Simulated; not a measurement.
Notes on LaRh2

```xyz
6
Lattice="0.0000 4.3223 4.3223 4.3223 0.0000 4.3223 4.3223 4.3223 0.0000" Properties=species:S:1:pos:R:3 pbc="T T T"
La    1.0806    1.0806    1.0806
La    7.5640    7.5640    7.5640
Rh    4.3223    4.3223    4.3223
Rh    4.3223    2.1611    2.1611
Rh    2.1611    2.1611    4.3223
Rh    2.1611    4.3223    2.1611
```

Method: r2SCAN, no spin polarisation; PAW, plane waves to 500 eV, 7×7×7 Γ-centred mesh, gaussian occupations (width 0.0836 eV), atoms fixed.

Q: Which element gives electrons and which takes them?

A: Bader charges in e: La +1.53, Rh -0.77. In the mean La gives up most and Rh takes most.

Q: Are the atoms at rest?

A: The forces vanish by the symmetry of the sites.

Q: What do density and ELF say about some of the short contacts?

A: Rh–Rh at 3.06 Å: least valence density 0.20 e/Å³ and ELF 0.26 there. La–Rh at 3.58 Å: least valence density 0.10 e/Å³ and ELF 0.11 there. La–La at 3.74 Å: least valence density 0.05 e/Å³ and ELF 0.03 there. These are pseudo-fields; inside the PAW spheres they differ from the all-electron ones.

Q: Metal or insulator?

A: It is a metal, with about 6.7 states/eV a cell as the mean within 0.25 eV of the Fermi level, mostly Rh d (83 %).

Q: What is the formation energy?

A: 0.10 eV an atom against the elements' usual phases (free molecules for gases, crystals otherwise, with no correction for O₂ or N₂), so at this geometry it isn't bound against them. Relaxing would lower it.

Q: What does the stress say?

A: The pressure is -22.7 GPa (compression positive), so with the atoms held at these fractions the cell would first shrink.

Origin: a known structure type with other elements, at an estimated volume, so it need not be a known compound. Caveats: atoms or cell far from equilibrium; f levels without a U or exact exchange are poorly placed.

Time and hardware: the run behind this (6 atoms in its input) took 35 s (wall time) on one thread (processor not recorded). The program was a development build.
